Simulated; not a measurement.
Computed with an electronic-structure code, DFT PBE, scalar-relativistic, plane waves, PAW. Settings: cutoff 420 eV, Γ-centred meshes spaced at most about 0.3 Å⁻¹, and about 0.25 Å⁻¹ or finer for metals (2π included), Gaussian smearing. No spin polarisation.

Temperature and zero-point effects are left out.

Question: Order these relaxed structures of AlGa2Sb3 by energy, lowest first, with the energy over the lowest of them.
A.

Space group P3m1 (No. 156). a = 4.383 Å, b = 4.383 Å, c = 21.664 Å, α = 90.00°, β = 90.00°, γ = 120.00°
```json
{"atom": "Al", "site": "1a", "symmetry": "3m.", "x": "0.0000", "y": "0.0000", "z": "0.1666"}
{"atom": "Al", "site": "1a", "symmetry": "3m.", "x": "0.0000", "y": "0.0000", "z": "0.8332"}
{"atom": "Ga", "site": "1a", "symmetry": "3m.", "x": "0.0000", "y": "0.0000", "z": "0.5002"}
{"atom": "Ga", "site": "1c", "symmetry": "3m.", "x": "0.6667", "y": "0.3333", "z": "0.0003"}
{"atom": "Ga", "site": "1c", "symmetry": "3m.", "x": "0.6667", "y": "0.3333", "z": "0.3338"}
{"atom": "Ga", "site": "1c", "symmetry": "3m.", "x": "0.6667", "y": "0.3333", "z": "0.6667"}
{"atom": "Sb", "site": "1a", "symmetry": "3m.", "x": "0.0000", "y": "0.0000", "z": "0.2917"}
{"atom": "Sb", "site": "1a", "symmetry": "3m.", "x": "0.0000", "y": "0.0000", "z": "0.6249"}
{"atom": "Sb", "site": "1a", "symmetry": "3m.", "x": "0.0000", "y": "0.0000", "z": "0.9582"}
{"atom": "Sb", "site": "1c", "symmetry": "3m.", "x": "0.6667", "y": "0.3333", "z": "0.1249"}
{"atom": "Sb", "site": "1c", "symmetry": "3m.", "x": "0.6667", "y": "0.3333", "z": "0.4583"}
{"atom": "Sb", "site": "1c", "symmetry": "3m.", "x": "0.6667", "y": "0.3333", "z": "0.7914"}
```

B.

Space group I-4m2 (No. 119). a = 4.397 Å, b = 4.397 Å, c = 18.648 Å, α = 90.00°, β = 90.00°, γ = 90.00°
```tsv
atom	site	symmetry	x	y	z
Al	2c	-4m2	0.0000	0.5000	0.2500
Ga	4f	2mm.	0.5000	0.0000	0.4169
Sb	2a	-4m2	0.0000	0.0000	0.0000
Sb	4e	2mm.	0.5000	0.5000	0.1666
```

Answer: B (0 meV/atom), A (10 meV/atom). Counting Sb atoms around Al and Ga (those within 1.25 times the shortest such distance or 1.15 times the sum of covalent radii, 1.27 where that leaves under three): B has Al 4, Ga 4; A has Al 4, Ga 4. Both come from invented guesses.

The k mesh leaves some 4 meV/atom of noise in the energy of each metallic cell. Spin–orbit coupling, which can matter for Sb, is left out. Cells relaxed within their symmetry can be saddle points. Some candidate types were left out of the draw beforehand, so a known form may be missing.
